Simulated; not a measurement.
**Relaxing MoS3**

The calculation used DFT PBE, scalar-relativistic, plane waves, PAW. Cutoff 420 eV, Γ-centred k mesh, Gaussian smearing, no spin polarisation in the final step.

The start puts MoS3 on the Na3As structure type (P6_3/mmc, No. 194), with Mo in place of As, S in place of Na, at a guessed volume.

```yaml
crystal:
  lattice:
    - [4.92003, 0.00000, 0.00000]
    - [-2.46002, 4.26088, 0.00000]
    - [0.00000, 0.00000, 8.59542]
  atoms:
    - { symbol: Mo, position: [0.33333, 0.66667, 0.25000] }
    - { symbol: Mo, position: [0.66667, 0.33333, 0.75000] }
    - { symbol: S, position: [0.00000, 0.00000, 0.25000] }
    - { symbol: S, position: [0.00000, 0.00000, 0.75000] }
    - { symbol: S, position: [0.33333, 0.66667, 0.58330] }
    - { symbol: S, position: [0.66667, 0.33333, 0.08330] }
    - { symbol: S, position: [0.33333, 0.66667, 0.91670] }
    - { symbol: S, position: [0.66667, 0.33333, 0.41670] }
```

Steps on the 6×6×2 mesh (8 atoms). 6 of 7 steps are shown, and the free energy counts from the last. Trial steps that were taken back and renewals of the plane-wave basis can be among the rows.

```csv
step,ΔF (meV/atom),V (Å³/atom),P (GPa),largest force component (eV/Å)
1,606.5,22.52,-19.07,0.147
2,253.2,19.58,-17.54,0.044
3,28.5,16.91,-7.49,0.110
4,8.1,15.30,4.64,0.159
5,-0.3,15.80,-0.29,0.020
7,0.0,15.75,-0.01,0.008
```

Steps on the 12×12×6 mesh (8 atoms). 4 of 5 steps are shown, and the free energy counts from the last.

```json
{"step": "1", "ΔF (meV/atom)": "4.2", "V (Å³/atom)": "15.75", "P (GPa)": "-0.01", "largest force component (eV/Å)": "0.044"}
{"step": "2", "ΔF (meV/atom)": "0.5", "V (Å³/atom)": "15.71", "P (GPa)": "0.62", "largest force component (eV/Å)": "0.000"}
{"step": "3", "ΔF (meV/atom)": "0.0", "V (Å³/atom)": "15.84", "P (GPa)": "-0.28", "largest force component (eV/Å)": "0.009"}
{"step": "5", "ΔF (meV/atom)": "0.0", "V (Å³/atom)": "15.81", "P (GPa)": "0.01", "largest force component (eV/Å)": "0.007"}
```

A final relaxation ran on a 12×12×6 mesh. The relaxed crystal, P6_3/mmc (No. 194):

```
Mo S
1.0
     4.33813    0.00000    0.00000
    -2.16907    3.75693    0.00000
     0.00000    0.00000    7.75850
Mo S
2 6
Direct
  0.33333 0.66667 0.25000
  0.66667 0.33333 0.75000
  0.00000 0.00000 0.25000
  0.00000 0.00000 0.75000
  0.33333 0.66667 0.58593
  0.66667 0.33333 0.08593
  0.33333 0.66667 0.91407
  0.66667 0.33333 0.41407
```

```yaml
Volume_per_atom: 15.81 Å³
Density: 5.05 g/cm³
Energy_over_the_elements: 0.19 eV/atom
Gap_on_the_12×12×6_mesh: 0 eV (a metal)
```

Energies over the elements count from the elements' standard structures at the same level, with no empirical corrections.

The final run used a 12×12×6 mesh on its 8-atom cell and 0.10 eV smearing. For metals, differences of a few meV/atom aren't resolved.

Symmetry constrained the relaxation, so the result can be a saddle point.

Cost: 3 runs of about 3.8 core-minutes in all, on Intel Xeon Platinum 8488C (Sapphire Rapids) (shared hosts).